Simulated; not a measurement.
**Gd2SO2: one geometry, two states**

An SCF can end in more than one state. Here Gd2SO2, a cell strained and shaken away from equilibrium, is run from each state found earlier: which lies lowest, and what else changes?

All numbers below are computed with an electronic-structure code (DFT, HSE06, plane waves, PAW).

## Step 1: The structure

Cell: a = 3.821 Å, b = 3.861 Å, c = 6.670 Å, α = 89.25°, β = 90.11°, γ = 119.42°. Nearest neighbours (Å): Gd1: 4 O at 2.22 to 2.33, 3 S at 2.93 to 2.98; Gd2: 4 O at 2.25 to 2.39, 3 S at 2.84 to 2.97; O3: 4 Gd at 2.25 to 2.34; O4: 4 Gd at 2.22 to 2.39; S5: 6 Gd at 2.84 to 2.98.

Coordinates:

```
Gd O S
1.0
     3.82089    0.00792   -0.00379
    -1.90359    3.35922    0.02533
    -0.00655    0.04681    6.67026
Gd O S
2 2 1
Cartesian
  0.0309 2.2193 1.9340
  1.9010 1.1154 4.7745
  0.0382 2.2860 4.2625
  1.8946 1.1012 2.3845
  -1.8565 3.4039 6.6634
```

The states: A, Gd1 up, Gd2 down (collinear spin); B, Gd1 up, Gd2 up (collinear spin).

## Step 2: Run from state A

input.yaml reads:

```yaml
crystal:
  lattice:
    - [3.820891, 0.007916, -0.003787]
    - [-1.90359, 3.359217, 0.025329]
    - [-0.006551, 0.046813, 6.670264]
  atoms:
    - { symbol: Gd, position: [0.335326, 0.655853, 0.287648], spin: 6.84 }
    - { symbol: Gd, position: [0.658457, 0.320532, 0.714945], spin: -6.86 }
    - { symbol: O, position: [0.345282, 0.670815, 0.636684] }
    - { symbol: O, position: [0.656536, 0.321296, 0.356636] }
    - { symbol: S, position: [0.013749, 0.999412, 0.995186] }
kpoints:
  mp_grid: { grid: [5, 5, 3], shift: [0, 0, 0] }
magnetization:
  spin_polarized: true
scf:
  occupations: { method: fermi_dirac, width: 0.1467 }
hamiltonian:
  pseudopotentials: { kind: paw }
  xc: hse06
basis:
  ecutwfc: 420
  fft_grid_basis: typed
output:
  forces: true
  stress: true
  eigenvalues: true
  populations: true
  elf: true
  write_potential: true
  volumetric_format: npy
  dos:
    e_range: [-12, 8]
    de: 0.05
    projected: { site_lists: { Gd: [Gd], O: [O], S: [S] } }
```

Standard output (excerpt; [...] marks lines left out):

```text
Warning: output.stress: scf.convergence.dr2_threshold = 1e-7 eV (the SCF's general default) is looser than the 5e-10 eV advised for a printed stress (1e-10 eV for each atom of the cell: 5). What an SCF threshold leaves in a stress goes as its square root, and in the free energy as the [...]
Warning: output.stress: scf.exx.energy_threshold = 1e-6 eV is looser than the 5e-8 eV advised for a stress under a hybrid functional (1e-8 eV for each atom of the cell: 5). Every SCF of the exchange loop can meet its threshold on dr2 while the loop round them stops early: no threshold on [...]
Warning: RAYON_NUM_THREADS=2 ignored (pool sized by the plan → 2); use --threads N
Gd: projections on atomic orbitals take those of the free atom [Kr 4d10] 4f7 5s2 5p6 5d1 6s2, of charge +0.00 (hamiltonian.pseudopotentials.projection_atoms); the dataset's partial waves leave at most 2.5e-4 of an orbital's norm unspanned inside its sphere
[...]
Pseudopotentials: kind: paw
Pseudopotential: Gd, paw, valence charge 18, recommended cutoff 420 eV (normal), Gd.paw
Pseudopotential: O, paw, valence charge 6, recommended cutoff 420 eV (normal), O.paw
Pseudopotential: S, paw, valence charge 6, recommended cutoff 420 eV (normal), S.paw
Functional definition: HSE06
[...]
Crystal: 5 atoms, lattice volume = 85.710 Å³
Basis set: ecut = 420 eV, 1661 PW (Γ), exchange–correlation on 54×54×90 points (8 copies of the dense FFT grid, shifted against one another)
Bands: 41, of which v1, the nominal top of the filled ones, is band 27 counted from 1 (26 counted from 0)
Symmetry: 1 space group operations
Space group: P1 (ITA 1), of the structure as read, at distance tolerance 4.4e-5 Å
[...]
this state was not tested for a lower state beside it, because the functional holds exact exchange (a hybrid, or Hartree-Fock), whose exchange loop this test does not read (fock_operator); the stability check (scf.self_checks: high) cannot read this state: a pseudopotential is PAW: the [...]
hybrid SCF converged: 3 outer / 18 inner (+11 warm-up), last move |dexx| = 6.42e-9 eV, tail = 3.77e-10 eV
Magnetization: 0.0000 μB (27.0000 up, 27.0000 down)
Absolute magnetization: 14.1563 μB (∫|ρ↑−ρ↓|, with the PAW one-centre terms)
Spin contamination: 7.0161 ħ² per cell (⟨S²⟩ above its minimum at these occupations)
Per-site moments (μB) at R_I (Å): [(6.845381712686036, 0.9155700959798929), (-6.859344074604418, 0.9297893843360396), (0.014349832962418312, 0.9297893843360396), (-0.015920627797715303, 0.9155700959798929), (0.0014809245404294464, 1.170828263712133)]
Free energy (F): -20717.962555 eV
Frozen-core exchange: fock
[...]
E sigma→0 (E₀):  -20717.962554 eV
Entropy (-TS):   -0.000002 eV (-0.000 meV/atom)
Fermi energy:    12.339644 eV
[...]
--- Forces (eV/Å), atoms counted from 1 ---
  atom   1  Gd    -0.29814006     0.21403458    -1.11098522
  atom   2  Gd     0.35124597     0.23466252     0.72596687
  atom   3  O     -0.30019121    -0.32535426    -0.82429794
  atom   4  O      0.44195792    -0.00730823     1.04439285
  atom   5  S     -0.19487267    -0.11603645     0.16488584
[...]
--- Stress (GPa, compression-positive) ---
        1.957311      -1.129393       0.479764
       -1.129393       0.794422      -1.006421
        0.479764      -1.006421      -0.085986
  P = ⅓ Tr σ = 0.8886 GPa (8.886 kbar)
--- Band table (eV; the first three rows and the last of 76) ---
[...]
--- Löwdin populations: 5 sites ---
  site symbol       q [e]    m [muB]
     0     Gd     17.0097     7.0255
     1     Gd     17.0201    -7.0264
     2      O      6.6704     0.0101
     3      O      6.6717    -0.0109
     4      S      6.5054     0.0017
  spilling = 0.002271 (of n_electrons = 54.000000)
```

Wall time 3.1 min (2 threads of an x86-64 CPU, shared host); peak memory 2.5 GiB.

## Step 3: State A: levels and charges

Counts of states in windows (eV from the Fermi level; tetrahedra), total and projected:

```tsv
from	to	total	up	down	Gd d	Gd f	O p	S p
-8.0	-7.0	14.01	7.01	7.00	0.06	13.48	0.39	0.02
-7.0	-6.0	2.00	1.00	1.00	0.39	0.16	1.13	0.18
-6.0	-5.0	6.75	3.38	3.37	1.18	0.24	4.65	0.36
-5.0	-4.0	3.31	1.65	1.66	0.33	0.12	2.36	0.35
-4.0	-3.0	3.44	1.72	1.72	0.34	0.06	0.84	2.05
-3.0	-2.0	2.48	1.25	1.23	0.22	0.03	0.36	1.80
-2.0	-1.0	0.04	0.02	0.02	0.00	0.00	0.00	0.03
-1.0	0.0	0.00	0.00	0.00	0.00	0.00	0.00	0.00
0.0	1.0	0.00	0.00	0.00	0.00	0.00	0.00	0.00
1.0	2.0	0.01	0.01	0.00	0.01	0.00	0.00	0.00
2.0	3.0	1.98	0.99	1.00	1.32	0.16	0.22	0.02
3.0	4.0	2.22	1.13	1.09	1.27	0.55	0.07	0.04
4.0	5.0	13.97	7.04	6.93	2.32	10.71	0.16	0.12
```

On the mesh the valence top lies at -1.84 eV and the conduction bottom at 1.87 eV on this scale.

By element, from the tables in the log (a charge is positive for electrons lost): Löwdin charges also hold the electrons that the projection spills.

```tsv
element	atoms	Löwdin charge (e)	sphere moment, size (μB)
Gd	2	+0.98 to +0.99	6.84 to 6.86
O	2	-0.67	0.01 to 0.02
S	1	-0.50	0.00
```

Löwdin charges rest on a small set of atomic orbitals that misses 0.2 % of the electrons, so they need not add up to the cell's charge and can differ from Bader's even in sign.

The main site moments: Gd1 up, Gd2 down.

## Step 4: Run from state B

input.yaml, as its differences from that of step 2:

```diff
@@ -7,3 +7,3 @@
     - { symbol: Gd, position: [0.335326, 0.655853, 0.287648], spin: 6.84 }
-    - { symbol: Gd, position: [0.658457, 0.320532, 0.714945], spin: -6.86 }
+    - { symbol: Gd, position: [0.658457, 0.320532, 0.714945], spin: 6.86 }
     - { symbol: O, position: [0.345282, 0.670815, 0.636684] }
```

Standard output (excerpt; [...] marks lines left out):

```text
Warning: output.stress: scf.convergence.dr2_threshold = 1e-7 eV (the SCF's general default) is looser than the 5e-10 eV advised for a printed stress (1e-10 eV for each atom of the cell: 5). What an SCF threshold leaves in a stress goes as its square root, and in the free energy as the [...]
Warning: output.stress: scf.exx.energy_threshold = 1e-6 eV is looser than the 5e-8 eV advised for a stress under a hybrid functional (1e-8 eV for each atom of the cell: 5). Every SCF of the exchange loop can meet its threshold on dr2 while the loop round them stops early: no threshold on [...]
Warning: RAYON_NUM_THREADS=2 ignored (pool sized by the plan → 2); use --threads N
Gd: projections on atomic orbitals take those of the free atom [Kr 4d10] 4f7 5s2 5p6 5d1 6s2, of charge +0.00 (hamiltonian.pseudopotentials.projection_atoms); the dataset's partial waves leave at most 2.5e-4 of an orbital's norm unspanned inside its sphere
[...]
[... 3 set-up lines as earlier in the session ...]
[...]
Per-site moments (μB) at R_I (Å): [(6.844675709293392, 0.9155700959798929), (6.858584228546868, 0.9297893843360396), (-0.0263010739581754, 0.9297893843360396), (-0.02729244818621632, 0.9155700959798929), (-0.025232594456753993, 1.170828263712133)]
Free energy (F): -20717.956652 eV
Frozen-core exchange: fock
[...]
E sigma→0 (E₀):  -20717.956650 eV
Entropy (-TS):   -0.000003 eV (-0.001 meV/atom)
Fermi energy:    12.322535 eV
[...]
--- Forces (eV/Å), atoms counted from 1 ---
  atom   1  Gd    -0.29894705     0.21287775    -1.11507837
  atom   2  Gd     0.35122937     0.23464850     0.73072555
  atom   3  O     -0.30035541    -0.32451073    -0.82236423
  atom   4  O      0.44223930    -0.00755463     1.04222055
  atom   5  S     -0.19416746    -0.11546465     0.16446173
[...]
--- Stress (GPa, compression-positive) ---
        1.988150      -1.130196       0.480906
       -1.130196       0.825460      -1.003944
        0.480906      -1.003944      -0.014785
  P = ⅓ Tr σ = 0.9329 GPa (9.329 kbar)
--- Band table (eV; the first three rows and the last of 76) ---
[...]
--- Löwdin populations: 5 sites ---
  site symbol       q [e]    m [muB]
     0     Gd     17.0092     7.0254
     1     Gd     17.0196     7.0266
     2      O      6.6707    -0.0179
     3      O      6.6720    -0.0188
     4      S      6.5059    -0.0249
  spilling = 0.002269 (of n_electrons = 54.000000)
```

Run time: 3.1 min. Hardware: 2 threads of an x86-64 CPU, shared host; peak memory 2.5 GiB.

## Step 5: What state B looks like

Counts of states in windows (eV from the Fermi level; tetrahedra), total and projected:

```tsv
from	to	total	up	down	Gd d	Gd f	O p	S p
-8.0	-7.0	13.99	13.99	0.00	0.06	13.52	0.36	0.02
-7.0	-6.0	1.98	0.98	1.00	0.39	0.13	1.13	0.17
-6.0	-5.0	6.72	3.17	3.55	1.18	0.24	4.62	0.37
-5.0	-4.0	3.30	1.82	1.48	0.32	0.12	2.37	0.33
-4.0	-3.0	3.40	1.61	1.79	0.33	0.06	0.85	2.00
-3.0	-2.0	2.56	1.38	1.18	0.23	0.04	0.38	1.85
-2.0	-1.0	0.05	0.05	0.01	0.00	0.00	0.00	0.04
-1.0	0.0	0.00	0.00	0.00	0.00	0.00	0.00	0.00
0.0	1.0	0.00	0.00	0.00	0.00	0.00	0.00	0.00
1.0	2.0	0.03	0.03	0.00	0.03	0.00	0.00	0.00
2.0	3.0	1.95	0.95	1.00	1.29	0.17	0.22	0.02
3.0	4.0	2.01	1.05	0.96	1.21	0.41	0.08	0.04
4.0	5.0	14.81	2.30	12.51	2.66	11.12	0.17	0.12
```

On the mesh the valence top lies at -1.74 eV and the conduction bottom at 1.74 eV on this scale.

By element, from the tables in the log (a charge is positive for electrons lost): Löwdin charges also hold the electrons that the projection spills.

```tsv
element	atoms	Löwdin charge (e)	sphere moment, size (μB)
Gd	2	+0.98 to +0.99	6.84 to 6.86
O	2	-0.67	0.03
S	1	-0.50	0.03
```

The Löwdin projection spills 0.2 % of the electrons and depends on the orbitals chosen; where it disagrees with Bader's partition, neither is an observable.

The main site moments: Gd1 up, Gd2 up.

## Step 6: The states side by side

```tsv
state	free energy (meV/atom)	largest site moment (μB)	size of the net moment (μB/cell)	gap (eV)	pressure (GPa)	largest force (eV/Å)	SCF cycles
A	0.0	6.86	0.00	3.72	0.9	1.17	29
B	1.2	6.86	14.00	3.48	0.9	1.17	28
```

**Reading.** State A wins by 1.2 meV per atom over B. Every run converged, so convergence alone does not show that a state is the lowest.

Keep in mind: the exchange threshold is loose for a stress; the SCF threshold is loose for a stress.
